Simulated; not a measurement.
**Al4Sb3P (ordering on zincblende) by several functionals**

All numbers come from a plane-wave code. The calculation is non-magnetic, and the structure need not be a phase that has been made.

The cell is an ordered 8-atom cell of Al4Sb3P on the zincblende lattice (P-43m); cell and atoms were relaxed with r2SCAN. It is cubic, P-43m (No. 215); conventional cell a = 5.998 Å, 26.97 Å³ an atom. P is surrounded by 4 Al at 2.45 Å; Al is surrounded by 1 P at 2.45 Å and 3 Sb at 2.65 Å; Sb is surrounded by 4 Al at 2.65 Å.

```
P Al Sb
1.0
     5.99783    0.00000    0.00000
     0.00000    5.99783    0.00000
     0.00000    0.00000    5.99783
P Al Sb
1 4 3
Direct
  0.00000 0.00000 0.00000
  0.76439 0.76439 0.76439
  0.23561 0.23561 0.76439
  0.23561 0.76439 0.23561
  0.76439 0.23561 0.23561
  0.50000 0.50000 0.00000
  0.50000 0.00000 0.50000
  0.00000 0.50000 0.50000
```

Relaxed lattice by functional, symmetry kept:
```tsv
functional	k mesh	a (Å)	volume (Å³/atom)
PBE	4×4×4	6.040	27.54
r2SCAN	4×4×4	5.998	26.97
```

On this one geometry the levels give:
```json
{"level": "PBE", "k mesh": "4×4×4", "gap (eV)": "0.85", "kind": "indirect", "edges": "Γ → R", "least direct gap (eV)": "1.01"}
{"level": "PBE+SOC", "k mesh": "4×4×4", "gap (eV)": "0.68", "kind": "indirect", "edges": "Γ → R", "least direct gap (eV)": "0.83"}
{"level": "r2SCAN", "k mesh": "4×4×4", "gap (eV)": "1.21", "kind": "indirect", "edges": "Γ → R", "least direct gap (eV)": "1.28"}
{"level": "HSE06", "k mesh": "4×4×4", "gap (eV)": "1.46", "kind": "indirect", "edges": "Γ → R", "least direct gap (eV)": "1.55"}
{"level": "PBE0", "k mesh": "4×4×4", "gap (eV)": "2.08", "kind": "indirect", "edges": "Γ → R", "least direct gap (eV)": "2.18"}
```
PBE, PBE+SOC: smearing of 0.02 eV; the others have fixed occupations.
Wave cutoffs: 420 eV, 500 eV (r2SCAN).

The HSE06 gap is indirect, 1.46 eV (Γ to R), below the direct gap of 1.55 eV at Γ. Spin-orbit coupling changes the PBE gap by -0.18 eV, to 0.68 eV; at Γ the threefold valence level splits into a fourfold and a twofold level 0.57 eV apart, the fourfold one on top.

r2SCAN covers 59 % of the step from PBE to HSE06. For gaps to 0.1 eV, spin-orbit coupling (up to 0.18 eV here) has to be included. Among these functionals the gap stays indirect.

r2SCAN (ground state on 4×4×4): The electronic dielectric tensor ε∞ is 9.65 in all directions. Born charges, averaged over directions: P -2.50, Al +1.98, Sb -1.81 e.

Only the levels marked +SOC include spin-orbit coupling.

The meshes of the hybrids are coarse, so their gaps aren't converged to the digits shown.

Cost: 8 timed runs behind this (inputs of 8 atoms) took 7.2 s to 1.8 min of wall time each (median 19 s), on 2 threads of AMD EPYC 7R13 (Zen 3), plus one NVIDIA H100 GPU for 3 of the runs. Of these: r2SCAN single point, 7.2 s on 2 threads; PBE band structure, 9.6 s on 2 threads; PBE relaxation, 16 s on 2 threads; r2SCAN relaxation, 22 s on 2 threads; HSE06 single point, 71 s on one NVIDIA H100 GPU, with 2 threads; PBE0 single point, 99 s on one NVIDIA H100 GPU, with 2 threads. Launch command of the longest: `dft run input.yaml --threads 2 --pin off --max-ram 20275MiB --backend cpu --events-out ev --progress --plain --runs-dir out`. Each time covers all that its run computed. The hosts were shared with other jobs. The program was a development build.
